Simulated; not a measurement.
Method: DFT PBE, scalar-relativistic, plane waves, PAW. All cells share a 420 eV cutoff and Γ-centred k meshes spaced at most about 0.3 Å⁻¹ (about 0.25 or finer for metals, 2π included). No spin polarisation.

Temperature and zero-point effects are left out.

Compare these two cells of Sc₃Ge, each relaxed at this level.

A.

Space group Pmma (No. 51). a = 7.384 Å, b = 3.220 Å, c = 7.329 Å, α = 90.00°, β = 90.00°, γ = 90.00°
```
atom  site  symmetry       x       y       z
  Sc    2e       mm2  0.2500  0.0000  0.5330
  Sc    4j       .m.  0.0385  0.5000  0.2084
  Ge    2e       mm2  0.2500  0.0000  0.9348
```

B.

Space group P4/mmm (No. 123). a = 3.335 Å, b = 3.335 Å, c = 7.879 Å, α = 90.00°, β = 90.00°, γ = 90.00°
```json
{"atom": "Sc", "site": "1b", "symmetry": "4/mmm", "x": "0.0000", "y": "0.0000", "z": "0.5000"}
{"atom": "Sc", "site": "2h", "symmetry": "4mm", "x": "0.5000", "y": "0.5000", "z": "0.2147"}
{"atom": "Ge", "site": "1a", "symmetry": "4/mmm", "x": "0.0000", "y": "0.0000", "z": "0.0000"}
```

Problem. Which is lower in energy, and by how much?

Solution. A is lower, by 39 meV/atom. A has space group Pmma (No. 51), 21.8 Å³/atom and no gap on its mesh; B has Sc and Ge ordered on bcc sites, space group P4/mmm (No. 123), 21.9 Å³/atom and no gap. Counting Sc atoms around Ge (those within 1.25 times the shortest such distance or 1.15 times the sum of covalent radii), A has Ge 9 and B has Ge 8. In A, Sc on a site of symmetry mm2 has 1 Ge at 2.95 Å, 10 Sc at 3.22–3.27 Å and 2 Sc at 3.72 Å; Sc on a site of symmetry m has 4 Ge at 2.87–3.01 Å and 8 Sc at 3.11–3.27 Å; around Ge lie 9 Sc at 2.87–3.01 Å and 2 Ge at 3.22 Å. In B, Sc on a site of symmetry 4/mmm has 12 Sc at 3.26–3.34 Å and 2 Ge at 3.94 Å; Sc on a site of symmetry 4mm has 4 Ge at 2.90 Å and 9 Sc at 3.26–3.38 Å; Ge has 8 Sc at 2.90 Å, 4 Ge at 3.34 Å and 2 Sc at 3.94 Å. Origin: A, invented, then shaken at random and relaxed again; B, invented. Shaken at random and relaxed again, B falls into A, 39 meV/atom lower, so it is a saddle point or a shallow minimum. The lowest form computed isn't among them: it has the Cu3Au (L1_2) type, space group Pm-3m (No. 221), 20.8 Å³/atom and lies 43 meV/atom below the best shown.

Cells without such a test can be saddle points. Some candidate types were left out of the draw beforehand, so a known form may be missing.
